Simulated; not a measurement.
Here is an unrelaxed guess for V2O5.

```
V O
1.0
     7.10873    0.00000    0.00000
    -3.55436    6.15634    0.00000
     0.00000    0.00000    4.10758
V O
2 5
Cartesian
  0.0000 4.1042 2.0538
  3.5544 2.0521 2.0538
  0.0000 4.1042 0.1944
  -1.7772 3.0782 1.7038
  1.7772 3.0782 1.7038
  3.5544 0.0000 1.7038
  3.5544 2.0521 0.1944
```

Theory: DFT PBE, scalar-relativistic, plane waves, PAW. Cutoff 420 eV; k points 3×3×4 on the computed 7-atom cell (Γ-centred); Gaussian smearing, width 0.10 eV; collinear spin from starting moments 2.0 2.0 0.0 0.0 0.0 0.0 0.0 μB.

Energies over the elements count from the elements' standard structures at the same level (O₂ as a molecule), with no fitted energy shifts.

Problem. How far from equilibrium is it?

Solution. The pressure is -19.6 GPa (the mean over three directions, positive in compression), the largest force is 4.55 eV/Å, and the energy is −1.13 eV/atom against the elements. The shortest distance is 1.86 Å.

Problem. Is it a good guess?

Solution. A poor one: relaxing gains about 1.2 eV/atom in 28 ionic steps and ends at −2.320 eV/atom on the finer mesh. The symmetry stays P6mm (No. 183). The volume per atom shrinks by 18.5 %, from 25.7 to 20.9 Å³. The shortest distance goes from 1.86 Å (V–O) to 1.59 Å (V–O). The ratio c/a of the conventional cell changes by a factor of 1.43. Conventional cell: a = 5.900 Å, c = 4.860 Å. V has 1 O at 1.59 Å and 3 O at 1.78 Å; O on a site of symmetry 3m has 1 V at 1.59 Å; O on a site of symmetry 2mm has 2 V at 1.78 Å.

The last run used a 6×6×6 mesh for its 7-atom cell and Gaussian smearing of 0.02 eV. No dispersion correction is applied, so the spacing and binding between layers, chains or molecules are poorly described. No Hubbard U is applied to the 3d shell of V. Trial moments died out on the coarse mesh, so the last step has no spin; another magnetic start might hold. The relaxation can't lower the symmetry of the start, and the grade says only how near the guess is to its own end. A structure relaxed within its symmetry needn't be a true minimum.

Wall-clock times with 7 atoms in the input, where recorded: PBE single point, 30 s; PBE cell relaxation (2 runs), 2.5 to 3.4 min each. They ran on one thread of Arm Neoverse V2. Launch command: `dft run input.yaml --threads 1 --pin off --max-ram 2560MiB --backend cpu --events-out ev --progress --plain --runs-dir out`. Each time covers all that its run computed. The hosts were shared, and the program was a development build.
